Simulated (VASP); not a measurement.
# W3C4 in VASP: single point with PBE+D3(BJ)

Aim: the single point of W3C4 with PBE+D3(BJ).

Everything below comes from runs of VASP 6.6.1. Logs are shortened: lines on timing, memory, paths and dates and some standing lists are left out, and cuts for length are marked.

### 1 The structure

The cell holds a slab with vacuum, 7 atoms: a = 2.920 Å, b = 2.920 Å, c = 29.333 Å, α = 90.00°, β = 90.00°, γ = 120.00°.

The cell was built by a generator and needn't be a form met in nature.

### 2 Single point, PBE+D3(BJ)

INCAR

```
  PREC = Accurate
  ENCUT = 520
  EDIFF = 1E-6
  ISMEAR = 1
  SIGMA = 0.1
  LREAL = F
  LASPH = T
  NELM = 100
  ALGO = Fast
  ISIF = 2
  LWAVE = F
  LCHARG = F
  LDIPOL = T
  IDIPOL = 3
  DIPOL = 0.5 0.5 0.341
  GGA = PE
  IVDW = 12
  NBANDS = 38
```

KPOINTS

```
Automatic mesh
0
Gamma
  15 15 1
```

POSCAR

```
W3C4
1.0
    1.4602435473      2.5292160153      0.0000000000
   -2.9204870946      0.0000000000      0.0000000000
    0.0000000000      0.0000000000     29.3328597884
C W
4 3
Direct
    0.6666666667      0.3333333333      0.2045487567
    0.6666666667      0.3333333333      0.2935517191
    0.6666666667      0.3333333333      0.3884533677
    0.6666666667      0.3333333333      0.4803453939
    0.0000000000      0.0000000000      0.2418923462
    0.0000000000      0.0000000000      0.3410300747
    0.0000000000      0.0000000000      0.4393195672
```

Potentials or basis: VASP PAW PBE potentials, release 64 (C, W_sv).

Command:

```
$ cat potpaw_PBE.64/C/POTCAR potpaw_PBE.64/W_sv/POTCAR > POTCAR
$ mpirun -np 1 vasp_std > vasp.out
```

OUTCAR:

```text
PREC = Accurate
   ENCUT = 520
   EDIFF = 1E-6
   ISMEAR = 1
   LREAL = F
   LASPH = T
   NELM = 100
   ISIF = 2
   GGA = PE
   IVDW = 12
 IVDW          = 12

 ion  position               nearest neighbor table
   1  0.667  0.333  0.205-   5 2.01   5 2.01   5 2.01
   2  0.667  0.333  0.294-   6 2.19   6 2.19   6 2.19   5 2.27   5 2.27   5 2.27
   3  0.667  0.333  0.388-   6 2.19   6 2.19   6 2.19   7 2.25   7 2.25   7 2.25
   4  0.667  0.333  0.480-   7 2.07   7 2.07   7 2.07
   5  0.000  0.000  0.242-   1 2.01   1 2.01   1 2.01   2 2.27   2 2.27   2 2.27   6 2.91
   6  0.000  0.000  0.341-   3 2.19   3 2.19   3 2.19   2 2.19   2 2.19   2 2.19   7 2.88   5 2.91

   7  0.000  0.000  0.439-   4 2.07   4 2.07   4 2.07   3 2.25   3 2.25   3 2.25   6 2.88

  LATTYP: Found a hexagonal cell.
 ALAT       =     2.9204870946
 C/A-ratio  =    10.0438244850

  Lattice vectors:

 A1 = (   1.4602435473,   2.5292160153,   0.0000000000)
 A2 = (  -2.9204870946,   0.0000000000,   0.0000000000)
 A3 = (   0.0000000000,   0.0000000000,  29.3328597884)

Analysis of symmetry for initial positions (statically):
=====================================================================
 Subroutine PRICEL returns:
 Original cell was already a primitive cell.

 Routine SETGRP: Setting up the symmetry group for a
 hexagonal supercell.

 Subroutine GETGRP returns: Found  6 space group operations
 (whereof  6 operations were pure point group operations)
 out of a pool of 24 trial point group operations.

The static configuration has the point symmetry C_3v.

Analysis of symmetry for dynamics (positions and initial velocities):
=====================================================================
 Subroutine PRICEL returns:
 Original cell was already a primitive cell.

 Routine SETGRP: Setting up the symmetry group for a
 hexagonal supercell.

 Subroutine GETGRP returns: Found  6 space group operations
 (whereof  6 operations were pure point group operations)
 out of a pool of 24 trial point group operations.

The dynamic configuration has the point symmetry C_3v.

 Subroutine INISYM returns: Found  6 space group operations
 (whereof  6 operations are pure point group operations),
 and found     1 'primitive' translations

----------------------------------------------------------------------------------------

                                     Primitive cell

  volume of cell :     216.6684

  direct lattice vectors                    reciprocal lattice vectors
     1.460243547  2.529216015  0.000000000     0.000000000  0.395379435  0.000000000
    -2.920487095  0.000000000  0.000000000    -0.342408635  0.197689718  0.000000000
     0.000000000  0.000000000 29.332859788     0.000000000  0.000000000  0.034091459

  length of vectors
     2.920487095  2.920487095 29.332859788     0.395379435  0.395379435  0.034091459

  position of ions in fractional coordinates (direct lattice)
     0.666666667  0.333333333  0.204548757
     0.666666667  0.333333333  0.293551719
     0.666666667  0.333333333  0.388453368
     0.666666667  0.333333333  0.480345394
     0.000000000  0.000000000  0.241892346
     0.000000000  0.000000000  0.341030075
     0.000000000  0.000000000  0.439319567

  ion indices of the primitive-cell ions
   primitive index   ion index
                 1           1
                 2           2
                 3           3
                 4           4
                 5           5
                 6           6
                 7           7

----------------------------------------------------------------------------------------

 KPOINTS: Automatic mesh

Automatic generation of k-mesh.
 Grid dimensions read from file:
 generate k-points for:   15   15    1

 Generating k-lattice:

  Cartesian coordinates                     Fractional coordinates (reciprocal lattice)
     0.000000000  0.026358629  0.000000000     0.066666667  0.000000000  0.000000000
    -0.022827242  0.013179315  0.000000000    -0.000000000  0.066666667  0.000000000
     0.000000000  0.000000000  0.034091459     0.000000000  0.000000000  1.000000000

  Length of vectors
     0.026358629  0.026358629  0.034091459

  Shift w.r.t. Gamma in fractional coordinates (k-lattice)
     0.000000000  0.000000000  0.000000000

 Subroutine IBZKPT returns following result:
 ===========================================

 Found     27 irreducible k-points:

 Following reciprocal coordinates:
            Coordinates               Weight
  0.000000  0.000000  0.000000      1.000000
  0.066667  0.000000  0.000000      6.000000
  0.133333  0.000000  0.000000      6.000000
  0.200000  0.000000  0.000000      6.000000
  0.266667  0.000000  0.000000      6.000000
  0.333333  0.000000  0.000000      6.000000
[... 16 lines left out ...]
  0.333333  0.200000  0.000000     12.000000
  0.400000  0.200000  0.000000      6.000000
 [... further k-points ...]
   k-points           NKPTS =     27   k-points in BZ     NKDIM =     27   number of bands    NBANDS=     38
   number of dos      NEDOS =    301   number of ions     NIONS =      7
   total plane-waves  NPLWV = 129024
   dimension x,y,z NGX =    24 NGY =   24 NGZ =  224
   dimension x,y,z NGXF=    48 NGYF=   48 NGZF=  448
   ions per type =               4   3
   NGX,Y,Z   is equivalent  to a cutoff of  13.66, 13.66, 12.70 a.u.
   NGXF,Y,Z  is equivalent  to a cutoff of  27.32, 27.32, 25.39 a.u.
 SYSTEM =  unknown system
   PREC   = accura    normal or accurate (medium, high low for compatibility)
   ISTART =      0    job   : 0-new  1-cont  2-samecut
   ICHARG =      2    charge: 1-file 2-atom 10-const
   ISPIN  =      1    spin polarized calculation?
   LNONCOLLINEAR =      F non collinear calculations
   LSORBIT =      F    spin-orbit coupling
   LASPH  =      T    aspherical Exc in radial PAW
   ENCUT  =  520.0 eV  38.22 Ry    6.18 a.u.   5.43  5.43 54.54*2*pi/ulx,y,z
   NELM   =    100;   NELMIN=  2; NELMDL= -5     # of ELM steps
   EDIFF  = 0.1E-05   stopping-criterion for ELM
   LREAL  =      F    real-space projection
   EDIFFG = 0.1E-04   stopping-criterion for IOM
   NSW    =      0    number of steps for IOM
   IBRION =     -1    ionic relax: 0-MD 1-quasi-New 2-CG
   NFREE  =      0    steps in history (QN), initial steepest desc. (CG)
   ISIF   =      2    stress and relaxation
   ISYM   =      2    0-nonsym 1-usesym 2-fastsym
   POTIM  = 0.5000    time-step for ionic-motion
   TEBEG  =    0.0;   TEEND  =   0.0 temperature during run
   PSTRESS=    0.0 pullay stress
   NELECT =      58.0000    total number of electrons
   NUPDOWN=      -1.0000    fix difference up-down
   EMIN   =  10.00;   EMAX   =-10.00  energy-range for DOS
   EFERMI =   0.00;   METHOD = LEGACY
   ISMEAR =     1;   SIGMA  =   0.10  broadening in eV -4-tet -1-fermi 0-gaus
   EFERMI_NEDOS =   21; number of points for ismear=-14 and -15
   IALGO  =     68    algorithm
   IMIX   =      4    mixing-type and parameters
     AMIX     =   0.40;   BMIX     =  1.00
     AMIX_MAG =   1.60;   BMIX_MAG =  1.00
  volume/ion in A,a.u.               =      30.95       208.88
  Fermi-wavevector in a.u.,A,eV,Ry     =   1.055081  1.993813 15.145937  1.113195
  Thomas-Fermi vector in A             =   2.190265
   LORBIT       =      0    0 simple, 1 ext, 2 COOP (PROOUT), +10 PAW based schemes
   GGA     = PE    functional components
   LHFCALC =     F    Hartree Fock is set to
   AEXX    =    0.0000 exact exchange contribution
   IVDW    =    12    specifies the selected vdW correction
   LEPSILON=     F    determine dielectric tensor
   LRPA    =     F    only Hartree local field effects (RPA)
 non-spin polarized calculation
 RMM-DIIS sequential band-by-band and
 Methfessel and Paxton  Order N= 1 SIGMA  =   0.10
  energy-cutoff  :      520.00
  volume of cell :      216.67
 maximum number of plane-waves:      5977
 NGX is ok and might be reduce to    24
   NGX = 11   NGY = 11   NGZ =109

 dipolmoment           0.000000      0.000000      0.000543 electrons x Angstroem

 number of electron      58.0000004 magnetization

 dipolmoment           0.000000      0.000000     -0.001344 electrons x Angstroem

 Free energy of the ion-electron system (eV)
  ---------------------------------------------------
  ext. energy  EPLUGINS =         0.00000000
  ---------------------------------------------------
  free energy    TOTEN  =       -71.11369782 eV

  energy without entropy =      -71.11142005  energy(sigma->0) =      -71.11293856

 E-fermi :  -0.9288     XC(G=0):  -4.9709

 val. band max:       -0.9296691697   @ k =   0.4667   0.0667   0.0000
 cond. band min:      -0.9238304892   @ k =   0.3333   0.2667   0.0000
 fundamental gap:      0.0058386805
 Fermi energy:        -0.9287836208

 k-point     1 :       0.0000    0.0000    0.0000
  band No.  band energies     occupation
      1     -74.7454      2.00000
      2     -74.7288      2.00000
      3     -74.7171      2.00000
      4     -39.2776      2.00000
      5     -39.0278      2.00000
      6     -38.8356      2.00000
[... 30 lines left out ...]
     37       3.9962      0.00000
     38       4.8799      0.00000

 k-point     2 :       0.0667    0.0000    0.0000
  band No.  band energies     occupation
      1     -74.7429      2.00000
      2     -74.7264      2.00000
      3     -74.7147      2.00000
      4     -39.2710      2.00000
      5     -39.0219      2.00000
      6     -38.8309      2.00000
[... 30 lines left out ...]
     37       4.2203      0.00000
     38       4.7546      0.00000
[... 859 lines left out ...]
     37       4.4724      0.00000
     38       4.8617      0.00000

 k-point    24 :       0.4000    0.2000    0.0000
  band No.  band energies     occupation
      1     -74.6858      2.00000
      2     -74.6678      2.00000
      3     -74.6574      2.00000
      4     -39.4408      2.00000
      5     -39.3692      2.00000
      6     -39.2871      2.00000
[... 30 lines left out ...]
     37       4.8628      0.00000
     38       4.9143      0.00000

 [... further k-points ...]

------------------------ aborting loop because EDIFF is reached ----------------------------------------

 vacuum level on the upper side and lower side of the slab       (xc-potential included)        -0.177        -0.143

 Edisp (eV)   -2.30880

 E8    (eV) :    -1.0628

  FORCE on cell =-STRESS in cart. coord.  units (eV):
  Direction    XX          YY          ZZ          XY          YZ          ZX
  --------------------------------------------------------------------------------------
  -------------------------------------------------------------------------------------
  Total       4.03639     4.03639    -3.08576     0.00000    -0.00000     0.00000
  in kB      29.84754    29.84754   -22.81794     0.00000    -0.00000     0.00000
  external pressure =       12.29 kB  Pullay stress =        0.00 kB

 VOLUME and BASIS-vectors are now :
 -----------------------------------------------------------------------------
  energy-cutoff  :      520.00
  volume of cell :      216.67
      direct lattice vectors                 reciprocal lattice vectors
     1.460243547  2.529216015  0.000000000     0.000000000  0.395379435  0.000000000
    -2.920487095  0.000000000  0.000000000    -0.342408635  0.197689718  0.000000000
     0.000000000  0.000000000 29.332859788     0.000000000  0.000000000  0.034091459

 POSITION                                       TOTAL-FORCE (eV/Angst)
 -----------------------------------------------------------------------------------
      0.00000      1.68614      6.00000         0.000000     -0.000000      0.017655
      0.00000      1.68614      8.61071        -0.000000      0.000000      0.029379
      0.00000      1.68614     11.39445        -0.000000     -0.000000     -0.089017
      0.00000      1.68614     14.08990         0.000000     -0.000000     -2.139611
      0.00000      0.00000      7.09539        -0.000000      0.000000      0.155411
      0.00000      0.00000     10.00339        -0.000000     -0.000000     -0.192052
      0.00000      0.00000     12.88650         0.000000     -0.000000      2.218235
 -----------------------------------------------------------------------------------
    total drift:                               -0.000000     -0.000000      0.000149

  FREE ENERGIE OF THE ION-ELECTRON SYSTEM (eV)
  ---------------------------------------------------
  free  energy   TOTEN  =       -73.4225011868 eV

  energy  without entropy=      -73.4202234173  energy(sigma->0) =      -73.42174193

 vacuum level on the upper side and lower side of the slab         5.171         5.202
```

Run time: 7 min. Hardware: 1 thread of Intel Xeon Platinum 8488C (Sapphire Rapids), shared host; peak memory 0.46 GiB.

Results:

* Free energy: -73.4225 eV
* Largest force: 2.218 eV/Å
* Band gap on the k mesh: none (metal or under the smearing width)
* Dispersion energy per atom: -0.330 eV

Forces in eV/Å, atoms in the order of the input:
```
C    0.000  0.000  0.018
C    0.000  0.000  0.029
C    0.000  0.000 -0.089
C    0.000  0.000 -2.140
W    0.000  0.000  0.155
W    0.000  0.000 -0.192
W    0.000  0.000  2.218
```

Levels at points of the mesh, in eV from the Fermi level:
| k point | band 26 | band 27 | band 28 | band 29 | band 30 | band 31 | band 32 | band 33 |
| --- | --- | --- | --- | --- | --- | --- | --- | --- |
| (0.00, 0.00, 0.00) | -1.48 | -1.48 | 0.07 | 0.63 | 0.63 | 1.15 | 2.09 | 2.09 |

The run has no spin-orbit coupling, so splittings on W are missing.
